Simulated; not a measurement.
# NaMgAs: the cost of one run

Computed with an electronic-structure code (DFT PBE, scalar-relativistic, plane waves, PAW, unless a step's input says otherwise).

## Step 1: Starting point

The structure is tetragonal, space group P4/nmm (No. 129). The conventional cell has a = 4.422 Å, b = 4.422 Å, c = 7.138 Å, α = 90.00°, β = 90.00°, γ = 90.00°. Na (site symmetry 4mm) has 5 As at 3.07 to 3.25 Å and 4 Mg at 3.32 Å as nearest neighbours. Mg (site symmetry -4m2) is surrounded by 4 As at 2.73 Å and 4 Mg at 3.13 Å. As (site symmetry 4mm) has 4 Mg at 2.73 Å and 5 Na at 3.07 to 3.25 Å as nearest neighbours.

Structure file:

```xyz
6
Lattice="4.4220 0.0000 0.0000 0.0000 4.4220 0.0000 0.0000 0.0000 7.1380" Properties=species:S:1:pos:R:3 pbc="T T T"
Na    2.2110    0.0000    4.6675
Na    0.0000    2.2110    2.4705
Mg    0.0000    0.0000    0.0000
Mg    2.2110    2.2110    0.0000
As    2.2110    0.0000    1.5946
As    0.0000    2.2110    5.5434
```

The structure comes from the Crystallography Open Database.

(A quick probe on a coarse mesh, which set the mesh and smearing, is not shown.)

## Step 3: The listed cell as it stands

Contents of input.yaml:

```yaml
crystal:
  lattice:
    - [4.422, 0.0, 0.0]
    - [0.0, 4.422, 0.0]
    - [0.0, 0.0, 7.138]
  atoms:
    - { symbol: Na, position: [0.5, 0.0, 0.6539] }
    - { symbol: Na, position: [0.0, 0.5, 0.3461] }
    - { symbol: Mg, position: [0.0, 0.0, 0.0] }
    - { symbol: Mg, position: [0.5, 0.5, 0.0] }
    - { symbol: As, position: [0.5, 0.0, 0.2234] }
    - { symbol: As, position: [0.0, 0.5, 0.7766] }
basis:
  ecutwfc: 420
kpoints:
  mp_grid: { grid: [6, 6, 4] }
hamiltonian:
  xc: pbe
scf:
  occupations: { method: gaussian, width: 0.02 }
output:
  forces: true
  stress: true
  eigenvalues: true
  populations: true
```

On the command line:

```bash
$ dft run input.yaml --threads 1 --pin off --max-ram 1331MiB --backend cpu --events-out ev --progress --plain --runs-dir out
```

What time and memory should one allow on 1 thread of an Arm CPU, shared host?

About 20 s, with a peak of 0.42 GiB.
